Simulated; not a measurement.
Li$_{2}$MnSnS$_{4}$ in the program, settings compared

The input file (plane waves):

```yaml
crystal:
  lattice:
    - [4.35612103, 4.42135531, 0.0]
    - [4.35612103, -4.42135531, 0.0]
    - [4.36278571, 0.0, -4.38875718]
  atoms:
    - { symbol: Mn, position: [0.0054, 0.9946, 0.5], spin: 4.1 }
    - { symbol: Sn, position: [0.25505, 0.74495, 0.0] }
    - { symbol: Li, position: [0.7966, 0.2034, 0.0] }
    - { symbol: Li, position: [0.5373, 0.4627, 0.5] }
    - { symbol: S, position: [0.6156, 0.8502, 0.9741] }
    - { symbol: S, position: [0.1498, 0.3844, 0.0259] }
    - { symbol: S, position: [0.3335, 0.0803, 0.5618] }
    - { symbol: S, position: [0.9197, 0.6665, 0.4382] }
kpoints:
  mp_grid: { grid: [4, 4, 4], shift: [0, 0, 0] }
magnetization:
  spin_polarized: true
scf:
  occupations: { method: fermi_dirac }
hamiltonian:
  pseudopotentials: { kind: paw }
  xc: r2scan
basis:
  ecutwfc: 500
output:
  forces: true
  stress: true
  eigenvalues: true
```

Launch command:

```bash
dft run input.yaml --threads 1 --pin off --max-ram 2560MiB --backend cpu --events-out ev --progress --plain --runs-dir out
```

Origin of the cell: a known structure type with other elements, at an estimated volume, so it need not be a known compound.

The smearing width isn't typed, so it takes its default of 0.1 eV.

Output of this run (shortened):

```
SCF iter   1: F=—  HF=-13984.011930 eV  Δρ=5.86e-2  dr2=1.17e1  dr2_τ=3.38e-2  dr2_m=6.83e-1  M=4.995 μB ∫|m|=4.995 μB
SCF iter   2: F=—  HF=-13983.047968 eV  Δρ=1.81e-2  dr2=2.55e0  dr2_τ=2.09e-2  dr2_m=9.68e-3  M=5.000 μB ∫|m|=5.016 μB  defer=125  κ⁻¹=1.0e0(r=1)
SCF iter   3: F=—  HF=-13983.255694 eV  Δρ=8.79e-3  dr2=5.48e-1  dr2_τ=1.73e-3  dr2_m=3.80e-3  M=5.000 μB ∫|m|=5.037 μB  defer=123  κ⁻¹=4.3e-2(r=2)
SCF iter   4: F=—  HF=-13983.286858 eV  Δρ=5.15e-3  dr2=1.31e-1  dr2_τ=9.78e-4  dr2_m=4.55e-3  M=5.000 μB ∫|m|=5.048 μB  defer=118  κ⁻¹=5.9e-3(r=3)
SCF iter   5: F=—  HF=-13983.309250 eV  Δρ=1.61e-3  dr2=1.43e-2  dr2_τ=6.93e-5  dr2_m=5.89e-4  M=5.000 μB ∫|m|=5.049 μB  defer=120
[… 5 lines left out …]
SCF iter  11: F=—  HF=-13983.316972 eV  Δρ=1.79e-5  dr2=2.30e-6  dr2_τ=2.01e-8  dr2_m=5.36e-8  M=5.000 μB ∫|m|=5.048 μB  defer=113  κ⁻¹=8.5e-5(r=6)
SCF iter  12: F=—  HF=-13983.316972 eV  Δρ=8.60e-6  dr2=3.27e-7  dr2_τ=1.91e-9  dr2_m=9.63e-9  M=5.000 μB ∫|m|=5.048 μB  defer=113  κ⁻¹=2.1e-5(r=7)
SCF iter  13: F=—  HF=-13983.316973 eV  Δρ=6.38e-6  dr2=1.78e-7  dr2_τ=9.17e-10  dr2_m=4.07e-9  M=5.000 μB ∫|m|=5.048 μB  defer=113  κ⁻¹=3.5e-6(r=8)
SCF iter  14: F=—  HF=-13983.316973 eV  Δρ=1.79e-6  dr2=2.56e-8  dr2_τ=1.98e-10  dr2_m=3.32e-10  M=5.000 μB ∫|m|=5.048 μB  defer=113  κ⁻¹=3.1e-7(r=8)
SCF iter  15: F=-13983.316973 eV  HF=-13983.316973 eV  Δρ=1.08e-6  dr2=5.28e-9  dr2_τ=7.49e-11  dr2_m=8.23e-11  M=5.000 μB ∫|m|=5.048 μB
SCF 1 converged in 15 iterations: F = -13983.316973 eV  dr2 = 5.28e-9
this state was not tested for a lower state beside it, because the mixer in use, unlike msr1, does not test its closes by its own steps (another_mixer; see scf.mixing.algorithm and scf.lower_state_search)
SCF converged after 15 iterations
Magnetization: 5.0000 μB (32.0000 up, 27.0000 down)
Absolute magnetization: 5.0491 μB (∫|ρ↑−ρ↓|, with the PAW one-centre terms)
Spin contamination: 0.0153 ħ² per cell (⟨S²⟩ above its minimum at these occupations)
Per-site moments (μB) at R_I (Å): [(4.111734, 0.968815), (0.016268, 0.918536), (0.003170, 1.055417), (0.009122, 1.003104), (0.039039, 0.918536), (0.039039, 0.918536), (0.039157, 0.922433), (0.039157, 0.922433)]
Free energy (F): -13983.316973 eV
Harris-Foulkes:  -13983.316973 eV  (|F-HF|=3.65e-9)
Internal energy: -13983.316962 eV  (E = F + TS)
E sigma→0 (E₀):  -13983.316967 eV
Entropy (-TS):   -0.000011 eV (-0.001 meV/atom)
Fermi energy:    6.251482 eV
--- Per-component energies (eV) ---
  E_band       = -759.167443
  E_kinetic    = 968.096245
  E_local      = -5393.073246  (includes V_loc(G=0)·N_el)
  E_nonlocal   = 270.215651
  E_hartree    = 2392.376669
  E_xc         = -873.084386
  E_vxc        = -675.225298  (∫ρ·V_xc dr)
  E_paw        = -7965.263221  (= ΣΔE_a)
  E_vpaw       = -751.409977  (= ΣTr[D̂ρ^β])
  E_aug_tail   = -0.000203  (compensation charges beyond the density's cutoff)
  E_vtau       = 37.479029  (kinetic-family band-sum trace: ∫τ·v_τ [+ j·A + Jᵃ·Aᵃ] dr)
  E_ewald      = -3382.597681
  E_core_change = 0.013210  (= ΣΔE_core)
[… 7 lines left out …]
  atom   4  Li     0.000000    -0.290993    -0.000000
  atom   5  S      2.751596     1.602985    -0.378618
  atom   6  S     -2.751596     1.602985     0.378618
  atom   7  S      0.347569    -1.289723     2.581340
  atom   8  S     -0.347569    -1.289723    -2.581340
  max |Σ_I F_I| component: 6.56e-6 eV/Å
--- Stress (GPa, compression-positive) ---
       10.449208       0.000000       0.146240
        0.000000       8.263755      -0.000000
        0.146233      -0.000000       8.596496
  P = ⅓ Tr σ = 9.1032 GPa (91.032 kbar)
```

The same input was run again with these changes:

1. `scf.occupations.method` fermi_dirac → gaussian; `scf.occupations.width` default → 0.1
2. `scf.occupations.method` fermi_dirac → methfessel_paxton; `scf.occupations.width` default → 0.2
3. `scf.n_extra_bands` default → 1; `hamiltonian.xc` r2scan → pbe
4. `accuracy` default → high

| run | end | SCF iterations | P (GPa) | max force component (eV/Å) | moment (μB) | ΔE(σ→0) (meV/atom) |
| --- | --- | --- | --- | --- | --- | --- |
| base | converged | 15 | 9.10 | 2.752 | 5.00 | 0 |
| 1 | converged | 15 | 9.10 | 2.752 | 5.00 | 0.00 |
| 2 | converged | 14 | 9.10 | 2.752 | 5.00 | 0.00 |
| 3 | input refused | 0 | – | – | – | – |
| 4 | converged | 19 | 9.10 | 2.752 | 5.00 | -0.01 |

Energies are compared only where functional, datasets, charge and starting cell are the same.

Caveats of the base run: one start, so the magnetic state may not be the lowest.

Run 2: wide smearing.

The base run ran for 99 s of wall time on 1 CPU thread(s) of a shared host, from the program's own first density.
